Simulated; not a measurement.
**CuHS$_{2}$, a known structure type with other elements, at an estimated volume**

```yaml
crystal:
  lattice:
    - [5.54090, 4.96398, 0.00000]
    - [5.54090, -4.96398, 0.00000]
    - [0.00000, 0.00000, 3.32903]
  atoms:
    - { symbol: Cu, position: [0.13726, 0.86274, 0.00000] }
    - { symbol: Cu, position: [0.63726, 0.36274, 0.00000] }
    - { symbol: Cu, position: [0.11274, 0.38726, 0.50000] }
    - { symbol: Cu, position: [0.61274, 0.88726, 0.50000] }
    - { symbol: S, position: [0.42025, 0.92175, 0.00000] }
    - { symbol: S, position: [0.92025, 0.42175, 0.00000] }
    - { symbol: S, position: [0.17175, 0.67025, 0.50000] }
    - { symbol: S, position: [0.67175, 0.17025, 0.50000] }
    - { symbol: S, position: [0.32238, 0.32321, 0.00000] }
    - { symbol: S, position: [0.82237, 0.82322, 0.00000] }
    - { symbol: S, position: [0.07322, 0.07237, 0.50000] }
    - { symbol: S, position: [0.57322, 0.57237, 0.50000] }
    - { symbol: H, position: [0.35775, 0.17013, 0.00000] }
    - { symbol: H, position: [0.85775, 0.67013, 0.00000] }
    - { symbol: H, position: [0.42013, 0.60775, 0.50000] }
    - { symbol: H, position: [0.92013, 0.10775, 0.50000] }
```

Level: PBE, with U_eff = 1.72 eV on Cu d (all-electron-ortho-atomic projectors), collinear spin; 420 eV; 3×3×5 Γ-centred mesh; cold occupations (width 0.129 eV); the program, fixed geometry.

The state carries no moments; the state need not be the lowest.

Task: Give the Bader charges.

Result: Bader charges in e: Cu +0.60, H -0.44, S -0.44 to +0.28. In the mean Cu gives up most and H takes most.

Task: What does the stress say?

Result: The pressure is 38.5 GPa (compression positive), so with the atoms held at these fractions the cell would first expand; the forces are large, so a full relaxation may end otherwise. The principal stresses 22.9, 40.5, 52.2 GPa differ, so its shape would change too.

Task: Which atom feels the largest force, and which way?

Result: The largest is on S11 (and as large on other atoms): 11.05 eV/Å, components (6.81, 8.70, 0.00). It makes 177° with the line to a nearest neighbour, H16 at 1.14 Å, pointing away from it.

Task: Is there a gap?

Result: It is a metal, with about 6.7 states/eV a cell as the mean within 0.25 eV of the Fermi level, mostly S p (77 %) and Cu d (18 %).

Origin: a known structure type with other elements, at an estimated volume, so it need not be a known compound. Caveats: the k mesh is coarse if the cell is a metal; atoms or cell far from equilibrium.

The run behind this (16 atoms in its input) needed 1.7 min of wall time on 2 threads (processor not recorded). The program was a development build.
